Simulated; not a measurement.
MoS2 as a single layer and stacked, in the program: the sheet was relaxed with r2SCAN, the bulk with r2SCAN+rVV10. Computed values alone, no measurements; non-magnetic cells, some hypothetical.

1T monolayer:
```yaml
crystal:
  lattice:
    - [3.21377, 0.00000, 0.00000]
    - [-1.60688, 2.78320, 0.00000]
    - [0.00000, 0.00000, 30.10281]
  atoms:
    - { symbol: Mo, position: [0.00000, 0.00000, 0.29898] }
    - { symbol: S, position: [0.33333, 0.66667, 0.35066] }
    - { symbol: S, position: [0.66667, 0.33333, 0.24729] }
```
Periodic in the plane only; c spans the vacuum.

CdI2 type:
```
CELL_PARAMETERS angstrom
3.22024 0.00000 0.00000
-1.61012 2.78881 0.00000
0.00000 0.00000 5.94503
ATOMIC_POSITIONS crystal
Mo 0.00000 0.00000 0.00000
S 0.33333 0.66667 0.26003
S 0.66667 0.33333 0.73997
```

CdCl2 type:
```
CELL_PARAMETERS angstrom
1.59653 0.92176 6.07723
-1.59653 0.92176 6.07723
0.00000 -1.84351 6.07723
ATOMIC_POSITIONS crystal
Mo 0.00000 0.00000 0.00000
S 0.24743 0.24743 0.24743
S 0.75257 0.75257 0.75257
```

Bulk gaps (eV; d direct, i indirect): CdI2 type: PBE none (overlap 1.10), r2SCAN none (overlap 1.26); CdCl2 type: PBE none (overlap 0.71), r2SCAN none (overlap 0.84).

Q: What happens to the gap in the single layer?

A: PBE none (overlap 0.87), r2SCAN none (overlap 1.00) eV. With PBE that is +0.23 eV against CdI2 type. With r2SCAN that is +0.26 eV against CdI2 type.

Q: How does the in-plane lattice length compare?

A: 3.214 Å in the sheet, 3.220 Å in CdI2 type, 3.193 Å in CdCl2 type (the functionals differ).

The runs are scalar-relativistic, without spin-orbit coupling.

Where bands overlap the cell is a metal at that level, and these k meshes limit energies, forces and stress.

Time and hardware: 12 timed runs behind this (inputs of 3 atoms) took 2.1 to 37 s of wall time each (median 10 s), on 2 threads of AMD EPYC 7R13 (Zen 3) or Arm Neoverse V2 (where recorded), plus one NVIDIA H100 GPU for 2 of the runs. Among them: PBE band structure (3 runs), 2.1 to 3.8 s each on 2 threads; r2SCAN+rVV10 relaxation (2 runs), 36 to 37 s each on 2 threads. Each time covers all that its run computed. Some hosts were shared, so the times are rough. The program was a development build.
